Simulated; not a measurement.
Start of a relaxation of AlIn5Sb6:

```
Al In Sb
1.0
     4.24147    0.00000    0.00000
    -2.12073    3.67322    0.00000
     0.00000    0.00000   20.77886
Al In Sb
1 5 6
Direct
  0.66667 0.33333 0.66667
  0.00000 0.00000 0.00000
  0.33333 0.66667 0.83333
  0.00000 0.00000 0.50000
  0.33333 0.66667 0.33333
  0.66667 0.33333 0.16667
  0.00000 0.00000 0.87500
  0.33333 0.66667 0.70833
  0.66667 0.33333 0.54167
  0.00000 0.00000 0.37500
  0.33333 0.66667 0.20833
  0.66667 0.33333 0.04167
```

Method: DFT PBE, scalar-relativistic, plane waves, PAW. Cutoff 420 eV, Gaussian smearing, Γ-centred meshes. Cell and atoms relax first on a coarse mesh and then on a finer one. In between, the cell is made exact in the group found at 0.06 Å. In metals the finer mesh still leaves noise of several meV/atom or more. The steps can't lower the symmetry of their start. No spin polarisation.

A guess keeps its type if space group and coordination stay and the shape of the cell changes little (axis ratios within about 15 %, angles within 6°); the volume may change.

Task: Will the relaxed cell still be of the starting type?

Result: It keeps its type. The symmetry stays P3m1 (No. 156). The volume per atom grows by 31.2 %, from 27.0 to 35.4 Å³. The shortest distance goes from 2.60 Å (Al–Sb and In–Sb) to 2.70 Å (Al–Sb). The ratio c/a of the conventional cell changes by a factor of 1.00. Counting neighbours within 15 % of an atom's shortest distance, the start has Al 4, In 4, Sb 4 and the end Al 4, In 4, Sb 4.

The zero of energy is the elements' standard structures at the same level; no fitted shifts are applied.

Task: At what energy does it end?

Result: −0.12 eV/atom. Whether it is stable depends on the other phases of the system, which aren't compared here.

The last run used a 12×12×2 mesh (in the run's order of axes) for its 12-atom cell and Gaussian smearing of 0.10 eV. These runs have no spin–orbit coupling, which can matter for Sb. A structure relaxed within its symmetry needn't be a true minimum.

Wall times with 12 atoms in the input, where recorded: PBE single point, 35 s; PBE cell relaxation (2 runs), 5.1 to 18 min each. They ran on one thread of Intel Xeon at 2.5 GHz (Skylake/Cascade Lake). Launch command: `dft run input.yaml --threads 1 --pin off --max-ram 2560MiB --backend cpu --events-out ev --progress --plain --runs-dir out`. This isn't a like-for-like benchmark. The hosts were shared, and the program was a development build.
